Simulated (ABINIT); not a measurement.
# PtSe (F-43m) in ABINIT: notebook

Aim: see how the results for PtSe move with the level of theory and the settings. Levels: LDA, PBEsol. Tasks: single point, relaxation of cell and atoms.

Everything below comes from runs of ABINIT 10.8.3 (patched build). Logs are shortened: lines on timing, memory, paths and dates and some standing lists are left out, and cuts for length are marked. The log counts tension as positive stress, the text compression.

## 1. Starting point

It takes space group F-43m (No. 216, cubic). Conventional cell: a = 6.075 Å, b = 6.075 Å, c = 6.075 Å, α = 90.00°, β = 90.00°, γ = 90.00°. Pt (site symmetry -43m) has 4 Se at 2.63 Å as nearest neighbours. Se (site symmetry -43m) is surrounded by 4 Pt at 2.63 Å.

The cell comes from a database or a generator and needn't be the stable form of this composition.

## 2. Single point, LDA (atoms moved at random)

Input file run.abi:

```
# Pseudopotentials
pp_dirpath "./"
pseudos "Pt.hgh, Se.hgh"

# Structure
acell 3*1.0
rprim
     0.0000000000     5.7399433827     5.7399433827
     5.7399433827     0.0000000000     5.7399433827
     5.7399433827     5.7399433827     0.0000000000
ntypat 2
znucl 78 34
natom 2
typat 1 2
xred
     0.0024480000    -0.0003100000     0.0014500000
     0.2427380000     0.2420910000     0.2658690000
chkprim 0
chksymtnons 0
tolsym 1.0e-6

# Plane-wave basis
ecut 22.0

# k points
kptopt 1
ngkpt 6 6 6
nshiftk 1
shiftk 0.0 0.0 0.0

# Exchange and correlation
ixc 7

# Bands and occupations
nband 12
occopt 3
tsmear 0.05 eV

# SCF cycle
nstep 100
tolvrs 1.0e-10

# Output
iomode 3
prtwf 0
prtden 0
prteig 0
prtebands 0
enunit 2
```

Potentials or basis: HGH LDA.

The run is started by

```sh
abinit run.abi > log 2>&1
```

run.abo:

```text
.Version 10.8.3 of ABINIT
 Symmetries : space group P1 (#  1); Bravais aP (primitive triclinic)
================================================================================
 Values of the parameters that define the memory need of the present run
     intxc =       0    ionmov =       0      iscf =       7    lmnmax =       6
     lnmax =       6     mgfft =      36  mpssoang =       3    mqgrid =    3001
     natom =       2  nloc_mem =       1    nspden =       1   nspinor =       1
    nsppol =       1      nsym =       1    n1xccc =       0    ntypat =       2
    occopt =       3   xclevel =       1
       mpw =        1877          nfft =       46656          nkpt =         112
================================================================================
================================================================================

--------------------------------------------------------------------------------
------------- Echo of variables that govern the present computation ------------
--------------------------------------------------------------------------------
 -outvars: echo values of preprocessed input variables --------
            acell      1.0000000000E+00  1.0000000000E+00  1.0000000000E+00 Bohr
              amu      1.95080000E+02  7.89600000E+01
          chkprim           0
      chksymtnons           0
             ecut      2.20000000E+01 Hartree
           enunit           2
                       outvar_i_n : Printing only first  50 k-points.
              ixc           7
                       outvar_i_n : Printing only first  50 k-points.
         kptrlatt        6    0    0      0    6    0      0    0    6
          kptrlen      4.87050347E+01
            natom           2
            nband          12
            ngfft          36      36      36
             nkpt         112
            nstep         100
             nsym           1
           ntypat           2
                       prtocc : prtvol=0, do not print more k-points.
           occopt           3
           prtden           0
        prtebands           0
           prteig           0
            prtwf           0
            rprim      0.0000000000E+00  5.7399433827E+00  5.7399433827E+00
                       5.7399433827E+00  0.0000000000E+00  5.7399433827E+00
                       5.7399433827E+00  5.7399433827E+00  0.0000000000E+00
          spgroup           1
           tolsym      1.00000000E-06
           tolvrs      1.00000000E-10
           tsmear      1.83746611E-03 Hartree
            typat      1  2
                       outvars : Printing only first  50 k-points.
           xangst      3.4626898398E-03  1.1839969295E-02  6.4940621733E-03
                       1.5429016939E+00  1.5448669223E+00  1.4726425021E+00
            xcart      6.5435354563E-03  2.2374299306E-02  1.2271998952E-02
                       2.9156616407E+00  2.9193753840E+00  2.7828910103E+00
             xred      2.4480000000E-03 -3.1000000000E-04  1.4500000000E-03
                       2.4273800000E-01  2.4209100000E-01  2.6586900000E-01
            znucl       78.00000   34.00000

================================================================================

[... 119 lines left out ...]
       0.242738000000      0.242091000000      0.265869000000
 rms dE/dt=  8.2052E-03; max dE/dt=  9.1959E-03; dE/dt below (all hartree)
    1       0.008287755646      0.006969955882     -0.009199667742
    2      -0.008296766323     -0.006974973627      0.009195875689

 cartesian coordinates (angstrom) at end:
    1      0.00346268983985     0.01183996929450     0.00649406217333
    2      1.54290169390322     1.54486692225970     1.47264250207380

 cartesian forces (hartree/bohr) at end:
    1      0.00091617349194     0.00068624156723    -0.00213090058757
    2     -0.00091617349194    -0.00068624156723     0.00213090058757
 frms,max,avg= 1.3965480E-03 2.1309006E-03  -8.749E-09  3.391E-07  4.458E-07 h/b

 cartesian forces (eV/Angstrom) at end:
    1      0.04711153515456     0.03528796019885    -0.10957531387353
    2     -0.04711153515456    -0.03528796019885     0.10957531387353
 frms,max,avg= 7.1813384E-02 1.0957531E-01  -4.499E-07  1.744E-05  2.293E-05 e/A
 length scales=  1.000000000000  1.000000000000  1.000000000000 bohr
              =  0.529177210544  0.529177210544  0.529177210544 angstroms
 Fermi (or HOMO) energy (hartree) =   0.00568   Average Vxc (hartree)=  -0.33743
 Eigenvalues (hartree) for nkpt= 112  k points:
 kpt#   1, nband= 12, wtk=  0.00463, kpt=  0.0000  0.0000  0.0000 (reduced coord)
  -0.49582   -0.15719   -0.15267   -0.14967   -0.07294   -0.07274    0.01241    0.06676
   0.06940    0.07236    0.24708    0.24737
      occupation numbers for kpt#   1
   2.00000    2.00000    2.00000    2.00000    2.00000    2.00000    0.05006    0.00000
   0.00000    0.00000    0.00000    0.00000
 prteigrs : prtvol=0 or 1, do not print more k-points.

 Fermi (or HOMO) energy (eV) =   0.15464   Average Vxc (eV)=  -9.18191
 Eigenvalues (   eV  ) for nkpt= 112  k points:
 kpt#   1, nband= 12, wtk=  0.00463, kpt=  0.0000  0.0000  0.0000 (reduced coord)
 -13.49207   -4.27733   -4.15441   -4.07280   -1.98491   -1.97924    0.33776    1.81650
   1.88849    1.96907    6.72335    6.73128
 prteigrs : prtvol=0 or 1, do not print more k-points.

--- !EnergyTerms
iteration_state     : {dtset: 1, }
comment             : Components of total free energy in Hartree
kinetic             :  2.26373487723006E+01
hartree             :  7.26756100073336E+00
xc                  : -6.38048498270690E+00
Ewald energy        : -3.13451896716398E+01
psp_core            :  3.14070208471880E+00
local_psp           : -1.69753318582489E+01
non_local_psp       : -1.41274549209646E+01
internal            : -3.57828495758075E+01
'-kT*entropy'       : -7.33735940992693E-04
total_energy        : -3.57835833117485E+01
total_energy_eV     : -9.73720906761227E+02
band_energy         : -2.27344220120158E+00
...

 Cartesian components of stress tensor (hartree/bohr^3)
  sigma(1 1)=  5.37944792E-04  sigma(3 2)= -1.38418615E-06
  sigma(2 2)=  5.37958115E-04  sigma(3 1)= -5.02840184E-07
  sigma(3 3)=  5.37804842E-04  sigma(2 1)=  4.67405808E-06

-Cartesian components of stress tensor (GPa)         [Pressure= -1.5826E+01 GPa]
- sigma(1 1)=  1.58268822E+01  sigma(3 2)= -4.07241624E-02
- sigma(2 2)=  1.58272742E+01  sigma(3 1)= -1.47940690E-02
- sigma(3 3)=  1.58227647E+01  sigma(2 1)=  1.37515536E-01

== END DATASET(S) ==============================================================
================================================================================

 -outvars: echo values of variables after computation  --------
            acell      1.0000000000E+00  1.0000000000E+00  1.0000000000E+00 Bohr
           etotal     -3.5783583312E+01
            fcart      9.1617349194E-04  6.8624156723E-04 -2.1309005876E-03
                      -9.1617349194E-04 -6.8624156723E-04  2.1309005876E-03
            rprim      0.0000000000E+00  5.7399433827E+00  5.7399433827E+00
                       5.7399433827E+00  0.0000000000E+00  5.7399433827E+00
                       5.7399433827E+00  5.7399433827E+00  0.0000000000E+00
           strten      5.3794479192E-04  5.3795811472E-04  5.3780484214E-04
                      -1.3841861456E-06 -5.0284018359E-07  4.6740580776E-06
           xangst      3.4626898398E-03  1.1839969295E-02  6.4940621733E-03
                       1.5429016939E+00  1.5448669223E+00  1.4726425021E+00
             xred      2.4480000000E-03 -3.1000000000E-04  1.4500000000E-03
                       2.4273800000E-01  2.4209100000E-01  2.6586900000E-01
 Calculation completed.
```

Wall time 2.1 min (1 thread of AMD EPYC 7R43 (Zen 3), shared host); peak memory 0.09 GiB.

What came out:

```
Free energy                                           : -973.7209 eV
Largest force                                         : 0.124 eV/Å
Band gap on the k mesh                                : none (metal or under the smearing width)
Valence electrons inside the program's atomic spheres : Pt 6.62; Se 3.11
```

Forces on the atoms (eV/Å):
```
Pt   0.047  0.035 -0.110
Se  -0.047 -0.035  0.110
```

Caveat: the cutoff is too short for stress, so the log's stress isn't used; HGH potentials are hard and often keep d shells in the core, so these values are rough. Spin-orbit coupling is left out, which matters for the levels of Pt.

## 3. Relaxation of cell and atoms, PBEsol

Input file run.abi:

```
pp_dirpath "./"
pseudos "Pt.GGA_PBE-JTH.xml, Se.GGA_PBE-JTH.xml"

acell 3*1.0
rprim
     0.0000000000     5.7399433827     5.7399433827
     5.7399433827     0.0000000000     5.7399433827
     5.7399433827     5.7399433827     0.0000000000
ntypat 2
znucl 78 34
natom 2
typat 1 2
chkprim 0
chksymtnons 0
tolsym 1.0e-6
xred
            0.0            0.0            0.0
            1/4            1/4            1/4

ecut 16.0
pawecutdg 32.0
pawxcdev 0
pawovlp -1
ecutsm 0.5

kptopt 1
ngkpt 6 6 6
nshiftk 1
shiftk 0.0 0.0 0.0

ixc -116133

nband 12
occopt 3
tsmear 0.00183747

nstep 80
tolvrs 1.0e-10

iomode 3
prteig 0
prtebands 0
prtwf 0
prtden 0

ionmov 2
optcell 2
ntime 50
tolmxf 2.0e-5
dilatmx 1.08
```

Potentials or basis: JTH PAW PBE v2.0.

The run is started by

```sh
abinit run.abi > log 2>&1
```

It took 80 s on 1 thread of AMD EPYC 9R45 (Zen 5), shared host; peak memory 0.13 GiB.

It converged, with:

| Quantity | Value |
| --- | --- |
| Free energy | -997.1512 eV |
| Relaxed volume | 22.28 Å³/atom |
| Relaxed cell | a = 3.979 Å, b = 3.979 Å, c = 3.979 Å, α = 60.00°, β = 60.00°, γ = 60.00° |
| Space group after relaxing (to 0.05 Å) | F-43m (No. 216) |
| Energy gained by relaxing | 323.1 meV/atom |
| Ionic steps | 7 |
| Pressure after relaxing | 0.0 GPa |
| Band gap on the k mesh | none (metal or under the smearing width) |

Step by step:
```csv
step,energy change (eV),largest force (eV/Å),pressure (GPa),volume (Å³)
1,0.0000,0.0000,-14.08,56.05
2,-0.2004,0.0000,-12.85,53.67
3,-0.3297,0.0000,20.98,39.04
4,-0.6161,0.0000,-4.53,46.60
5,-0.6448,0.0000,-1.04,44.98
6,-0.6462,0.0000,0.09,44.52
7,-0.6462,0.0000,0.00,44.56
```

Final structure:
```
Pt Se
1.0
     0.00000    2.81379    2.81379
     2.81379    0.00000    2.81379
     2.81379    2.81379    0.00000
Pt Se
1 1
Direct
  0.00000 0.00000 0.00000
  0.25000 0.25000 0.25000
```

Caveat: the volume moved by over 15 %; the PAW data sets were made with another functional, which shifts forces and pressure a little; the atomic spheres overlap. Spin-orbit coupling is left out, which matters for the levels of Pt.

## 4. Single point, PBEsol (cell relaxed)

Input file run.abi:

```
pp_dirpath "./"
pseudos "Pt.GGA_PBE-JTH.xml, Se.GGA_PBE-JTH.xml"

acell 3*1.0
rprim
     0.0000000000     5.3172902990     5.3172902990
     5.3172902990     0.0000000000     5.3172902990
     5.3172902990     5.3172902990     0.0000000000
ntypat 2
znucl 78 34
natom 2
typat 1 2
xred
     0.0000000000     0.0000000000     0.0000000000
     0.2500000000     0.2500000000     0.2500000000
chkprim 0
chksymtnons 0
tolsym 1.0e-6

ecut 16.0
pawecutdg 32.0
pawxcdev 0

kptopt 1
ngkpt 6 6 6
nshiftk 1
shiftk 0.0 0.0 0.0

ixc -116133

nband 12
occopt 3
tsmear 0.00183747

nstep 100
tolvrs 1.0e-9

iomode 3
prtwf 0
prtden 0
prteig 0
prtebands 0
prtvol 2
```

The run is started by

```sh
abinit run.abi > log 2>&1
```

Wall time 13 s (1 thread of AMD EPYC 9R45 (Zen 5), shared host); peak memory 0.1 GiB.

The run converged. Its results:

| Quantity | Value |
| --- | --- |
| Free energy | -997.1514 eV |
| Pressure | 0.0 GPa |
| Band gap on the k mesh | none (metal or under the smearing width) |

Levels at points of the mesh, in eV from the Fermi level:
```
           k point  band 6  band 7  band 8  band 9  band 10  band 11
(0.00, 0.00, 0.00)   -3.02    0.71    2.42    2.42     2.42     6.70
(0.50, 0.00, 0.00)   -2.84   -2.61    0.62    0.62     2.79     7.94
(0.50, 0.50, 0.00)   -2.60   -2.57   -1.40   -1.40     4.50     5.18
```

Caveat: the PAW data sets were made with another functional, which shifts forces and pressure a little; the atomic spheres overlap. The run has no spin-orbit coupling, so splittings on Pt are missing.
